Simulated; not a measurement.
This guess for Ge₃N₄ is about to be relaxed.

```
CELL_PARAMETERS angstrom
0.00000 4.40964 4.40964
4.40964 0.00000 4.40964
4.40964 4.40964 0.00000
ATOMIC_POSITIONS crystal
Ge 0.50000 0.00000 0.50000
Ge 0.50000 0.00000 0.00000
Ge 0.00000 0.00000 0.50000
Ge 0.00000 0.50000 0.00000
Ge 0.00000 0.50000 0.50000
Ge 0.50000 0.50000 0.00000
N 0.85757 0.42729 0.85757
N 0.14243 0.14243 0.14243
N 0.85757 0.85757 0.85757
N 0.57271 0.14243 0.14243
N 0.85757 0.85757 0.42729
N 0.42729 0.85757 0.85757
N 0.14243 0.14243 0.57271
N 0.14243 0.57271 0.14243
```

Computed with DFT PBE, scalar-relativistic, plane waves, PAW. Cutoff 420 eV, Gaussian smearing, Γ-centred meshes. Cell and atoms relax first on a coarse mesh and then on a finer one. In between, the cell is made exact in the group found at 0.06 Å. In metals the finer mesh still leaves noise of several meV/atom or more. The steps can't lower the symmetry of their start. No spin polarisation.

A guess keeps its type if space group and coordination stay and the shape of the cell changes little (axis ratios within about 15 %, angles within 6°); the volume may change.

Problem. Does this structure survive the relaxation?

Solution. It keeps its type. The symmetry stays Fm-3m (No. 225). The volume per atom grows by 18.8 %, from 12.2 to 14.5 Å³. The shortest distance goes from 1.84 Å (Ge–N) to 1.95 Å (Ge–N). Counting neighbours within 15 % of an atom's shortest distance, the start has Ge 4, N 3 and the end Ge 4, N 3.

Formation energies are uncorrected and refer to the elements' standard structures at the same level (N₂ as a molecule).

Problem. At what energy does it end?

Solution. +1.17 eV/atom. It can't be a ground state, since the elements alone are lower.

The last run used an 8×8×8 mesh for its 14-atom cell and Gaussian smearing of 0.10 eV. A structure relaxed within its symmetry needn't be a true minimum. Another cell of Ge3N4 relaxed alike, in P-43m, lies 1.01 eV/atom lower, so this cell isn't the stable form at this level.

Wall-clock times, where recorded: PBE single point (14 atoms), 8.2 s; PBE cell relaxation (3 runs, 7 to 14 atoms), 23 s to 1.9 min each. They ran on one thread of Arm Neoverse V1. Launch command: `dft run input.yaml --threads 1 --pin off --max-ram 2560MiB --backend cpu --events-out ev --progress --plain --runs-dir out`. The times give a sense of scale, and aren't a controlled comparison. The hosts were shared, and the program was a development build.
